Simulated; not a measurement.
## Structure optimisation: rhenium, beta-Sn type

All numbers below come from DFT, BLYP, plane waves (420 eV) with PAW, scalar-relativistic. The PAW files were generated under PBE, with cores re-solved for the functional.

k-point mesh 13×13×9, Fermi-Dirac smearing 0.1 eV, no spin polarisation. Cell and atoms relax.

Starting structure:

```yaml
crystal:
  lattice:
    - [-2.4186077807, 2.4186077807, 1.3205598483]
    - [2.4186077807, -2.4186077807, 1.3205598483]
    - [2.4186077807, 2.4186077807, -1.3205598483]
  atoms:
    - { symbol: Re, position: [0.0, 0.0, 0.0] }
    - { symbol: Re, position: [0.75, 0.25, 0.5] }
hamiltonian:
  xc: blyp
  pseudopotentials:
    kind: paw
    paw:
      Re: "pseudopotentials/Re.paw"
basis:
  ecutwfc: 420
  fft_grid_basis: typed
kpoints:
  mp_grid: { grid: [13, 13, 9], shift: [0, 0, 0] }
magnetization:
  spin_polarized: false
scf:
  occupations: { method: fermi_dirac, width: 0.1 }
relax:
  max_steps: 60
  f_tol: 0.01
  cell: {}
output:
  write_density: true
  write_potential: true
  elf: true
  volumetric_format: npy
```

Problem. The pressure at the start is 35.4 GPa. By how much does the volume change?

Solution. From 15.45 to 15.53 Å³ per atom, 0.5 %. The final cell has a = 2.814 Å, c = 4.528 Å (c/a = 1.609).

The cell has left the beta-Sn structure type; it ends in P6_3/mmc.

Problem. How much energy does the relaxation gain?

Solution. 1013.4 meV per atom.

The k-point mesh keeps fewer symmetry operations than the starting structure has, so the cell can leave it.

The BLYP relaxation behind this (2 atoms in its input) took 2.9 min of wall time on 2 threads (processor not recorded). The program was a development build.
